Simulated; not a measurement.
The calculation used DFT PBE, scalar-relativistic, plane waves, PAW. All cells share a 420 eV cutoff and Γ-centred k meshes spaced at most about 0.3 Å⁻¹ (about 0.25 or finer for metals, 2π included). No spin polarisation.

These are static total energies at zero pressure.

Compare these two cells of CoW2, each relaxed at this level.

A.

```xyz
6
Lattice="4.7672 0.0000 0.0000 -2.3836 4.1285 0.0000 0.0000 0.0000 4.3917" Properties=species:S:1:pos:R:3 pbc="T T T"
Co    2.3836    1.3762    0.0000
Co    0.0000    2.7523    0.0000
W     0.0000    0.0000    0.0000
W     1.6241    0.0000    2.1959
W    -0.8121    1.4065    2.1959
W     1.5715    2.7219    2.1959
```

B.

```xyz
6
Lattice="4.2744 -2.2921 0.0000 4.2744 2.2921 0.0000 0.0000 0.0000 4.4095" Properties=species:S:1:pos:R:3 pbc="T T T"
Co    4.2744   -1.5288    3.3072
Co    4.2744    1.5288    1.1024
W     2.8845    0.8909    3.3072
W     5.6642    0.8909    3.3072
W     2.8845   -0.8909    1.1024
W     5.6642   -0.8909    1.1024
```

Problem. Which placement of the atoms is lower in energy, and by how much?

Solution. They are level within the accuracy (5 meV/atom apart, with B the lower in these runs). The two share one framework of sites and differ in which element sits where. A has Co and W ordered on hcp sites, space group P-62m (No. 189), 14.4 Å³/atom and no gap on its mesh; B has Co and W ordered on hcp sites, space group Cmcm (No. 63), 14.4 Å³/atom and no gap. Counting all near atoms (those within 1.25 times the shortest distance at each site), A and B both have Co 12, W 12. Even the lower one lies +0.30 eV/atom against the reference forms of the elements (uncorrected), so neither is stable at this level. In A, around Co lie 9 W at 2.70–2.75 Å and 3 Co at 2.75 Å; around W on a site of symmetry -62m lie 6 W at 2.73 Å and 6 Co at 2.75 Å; W on a site of symmetry m2m has 4 Co at 2.70 Å and 8 W at 2.72–2.81 Å. In B, Co is surrounded by 10 W at 2.57–2.89 Å and 2 Co at 2.68 Å; around W lie 5 Co at 2.57–2.89 Å and 7 W at 2.71–2.83 Å. Both come from invented guesses.

The k mesh leaves some 4 meV/atom of noise in the energy of each metallic cell. Spin–orbit coupling, which can matter for W, is left out. Cells relaxed within their symmetry can be saddle points.
